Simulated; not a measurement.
Input and command of a calculation (plane waves; scalar-relativistic PAW potentials unless the input names others):

```yaml
crystal:
  lattice:
    - [4.3917197939, 0.0, 0.0]
    - [-2.195859897, 3.8033409078, 0.0]
    - [0.0, 0.0, 3.5839417897]
  atoms:
    - { symbol: Cd, position: [0.0, 0.0, 0.0] }
    - { symbol: S, position: [0.3333333333, 0.6666666667, 0.5] }
    - { symbol: S, position: [0.6666666667, 0.3333333333, 0.5] }
basis:
  ecutwfc: 420
kpoints:
  mp_grid: { grid: [12, 12, 14] }
hamiltonian:
  xc: pbe
scf:
  occupations: { method: gaussian, width: 0.1 }
  n_extra_bands: 1
output:
  forces: true
  eigenvalues: true
  stress: true
```

```bash
dft run input.yaml --threads 1 --pin off --max-ram 2560MiB --backend cpu --events-out ev --progress --plain --runs-dir out
```

Abridged log:
```
Basis set: ecut = 420 eV, 1169 PW (Γ), exchange–correlation on 60×60×48 points (8 copies of the dense FFT grid, shifted against one another)
Bands: 17, of which v1, the nominal top of the filled ones, is band 16 counted from 1 (15 counted from 0)
Symmetry: 24 space group operations
k-points: 152 of 2016
SCF iter   1: F=—  HF=-10057.275843 eV  |F-HF|=—  |Δ(HF+E_count)|=         —  Δρ=3.26e-3  dr2=1.05e-2  ethr=1.77e-3  ⟨swp⟩=5.0  Hψ=10935  notcnv=0
SCF iter   2: F=—  HF=-10057.275152 eV  |F-HF|=—  |Δ(HF+E_count)|=   6.90e-4  Δρ=1.85e-3  dr2=3.12e-3  ethr=3.28e-5  ⟨swp⟩=1.6  Hψ=3978  notcnv=0
SCF iter   3: F=—  HF=-10057.274905 eV  |F-HF|=—  |Δ(HF+E_count)|=   2.47e-4  Δρ=3.43e-4  dr2=9.51e-5  ethr=9.76e-6  ⟨swp⟩=2.0  Hψ=3686  notcnv=0
SCF iter   4: F=—  HF=-10057.274899 eV  |F-HF|=—  |Δ(HF+E_count)|=   6.62e-6  Δρ=1.49e-4  dr2=9.67e-6  ethr=2.97e-7  ⟨swp⟩=2.0  Hψ=3999  notcnv=0
SCF iter   5: F=—  HF=-10057.274899 eV  |F-HF|=—  |Δ(HF+E_count)|=   6.76e-7  Δρ=3.63e-5  dr2=6.69e-7  ethr=3.02e-8  ⟨swp⟩=2.0  Hψ=4383  notcnv=0
SCF iter   6: F=-10057.274899 eV  HF=-10057.274899 eV  |F-HF|=6.48e-10  |Δ(HF+E_count)|=   4.47e-8  Δρ=8.91e-6  dr2=6.01e-8  ethr=3.13e-10  ⟨swp⟩=4.8  Hψ=11024  notcnv=0
SCF 1 converged in 6 iterations: F = -10057.274899 eV  dr2 = 6.01e-8
SCF converged after 6 iterations
Free energy (F): -10057.274899 eV
Harris-Foulkes:  -10057.274899 eV  (|F-HF|=6.48e-10)
Internal energy: -10057.266854 eV  (E = F + TS)
E sigma→0 (E₀):  -10057.270877 eV
Entropy (-TS):   -0.008045 eV (-2.682 meV/atom)
Fermi energy:    9.444640 eV
--- Forces (eV/Å), atoms counted from 1 ---
  atom   1  Cd     0.00000000     0.00000000     0.00000000
  atom   2  S      0.00000000     0.00000000     0.00000000
  atom   3  S      0.00000000     0.00000000     0.00000000
--- Stress (GPa, compression-positive) ---
        0.035443       0.000000       0.000000
        0.000000       0.035443       0.000000
        0.000000       0.000000       0.014274
  P = ⅓ Tr σ = 0.0284 GPa (0.284 kbar)
```

Apart from outputs and the relaxation, which only the reference makes, the input differs from a reference run on usual settings in scf.n_extra_bands: not typed → 1. The reference, at the same geometry, ended its own course with pressure 0.03 GPa, largest force 0.000 eV/Å, no gap on the mesh. This run converged in 6 SCF iterations with an energy at zero smearing within 0.01 meV/atom of the reference's, pressure 0.03 GPa, largest force 0.000 eV/Å, no gap on the mesh.

Time: 9.4 s on 1 thread of Arm Neoverse V1, on a shared host, peak memory 0.39 GiB.